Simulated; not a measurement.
Theory: DFT PBE, scalar-relativistic, plane waves, PAW. Cutoff 420 eV, Γ-centred meshes of about 0.25 Å⁻¹ or finer for metals and 0.3 Å⁻¹ for insulators (2π included), Gaussian smearing. No spin polarisation.

These relaxed cells of La₃NO₂ both derive from the rock-salt structure, more or less distorted, and differ in how N and O are arranged on its sites.

Cell 1.

```cif
data_structure
_symmetry_space_group_name_H-M 'I4/mmm'
_symmetry_Int_Tables_number 139
_cell_length_a 3.6941
_cell_length_b 3.6941
_cell_length_c 15.5469
_cell_angle_alpha 90.000
_cell_angle_beta 90.000
_cell_angle_gamma 90.000
_cell_volume 212.15
loop_
_atom_site_label
_atom_site_type_symbol
_atom_site_symmetry_multiplicity
_atom_site_Wyckoff_symbol
_atom_site_fract_x
_atom_site_fract_y
_atom_site_fract_z
_atom_site_occupancy
La1 La 4 e 0.50000 0.50000 0.33537 1
La2 La 2 b 0.50000 0.50000 0.00000 1
N1 N 2 a 0.00000 0.00000 0.00000 1
O1 O 4 e 0.50000 0.50000 0.16592 1
```

Cell 2.

```cif
data_structure
_symmetry_space_group_name_H-M 'Immm'
_symmetry_Int_Tables_number 71
_cell_length_a 3.6800
_cell_length_b 5.2092
_cell_length_c 11.0561
_cell_angle_alpha 90.000
_cell_angle_beta 90.000
_cell_angle_gamma 90.000
_cell_volume 211.95
loop_
_atom_site_label
_atom_site_type_symbol
_atom_site_symmetry_multiplicity
_atom_site_Wyckoff_symbol
_atom_site_fract_x
_atom_site_fract_y
_atom_site_fract_z
_atom_site_occupancy
La1 La 2 d 0.00000 0.50000 0.00000 1
La2 La 4 j 0.00000 0.50000 0.66323 1
N1 N 2 a 0.00000 0.00000 0.00000 1
O1 O 4 i 0.00000 0.00000 0.66395 1
```

Q: Which ordering is lower in energy, and by how much?

A: Cell 2 (Immm) is lower; cell 1 (I4/mmm) lies 20 meV/atom higher. Cell 2, 17.7 Å³/atom, no gap on its mesh: La on a site of symmetry mmm is surrounded by 4 O at 2.58 Å and 2 N at 2.60 Å; around La on a site of symmetry mm2 lie 2 N at 2.58 Å and 4 O at 2.60–2.65 Å; around N lie 6 La at 2.58–2.60 Å; O is surrounded by 6 La at 2.58–2.65 Å. Cell 1, 17.7 Å³/atom, no gap on its mesh: around La on a site of symmetry 4mm lie 1 N at 2.56 Å and 5 O at 2.61–2.63 Å; La on a site of symmetry 4/mmm is surrounded by 2 O at 2.58 Å and 4 N at 2.61 Å; N is surrounded by 6 La at 2.56–2.61 Å; O is surrounded by 6 La at 2.58–2.63 Å.

The k mesh leaves some 4 meV/atom of noise in the energy of each metallic cell. With atoms moved at random, cell 1 and cell 2 came back. Other orderings may lie lower.

Wall times, where recorded: PBE cell relaxation (2 runs, 6 atoms), 47 to 70 s each on one thread; PBE phonon run, 19 min on 3 threads. They ran on AMD EPYC 9R45 (Zen 5). Launch command of the longest: `dft run input.yaml --threads 3 --pin off --max-ram 7680MiB --backend cpu --events-out ev --progress --plain --runs-dir out`. This isn't a like-for-like benchmark. The hosts were shared with other jobs. The program was a development build.
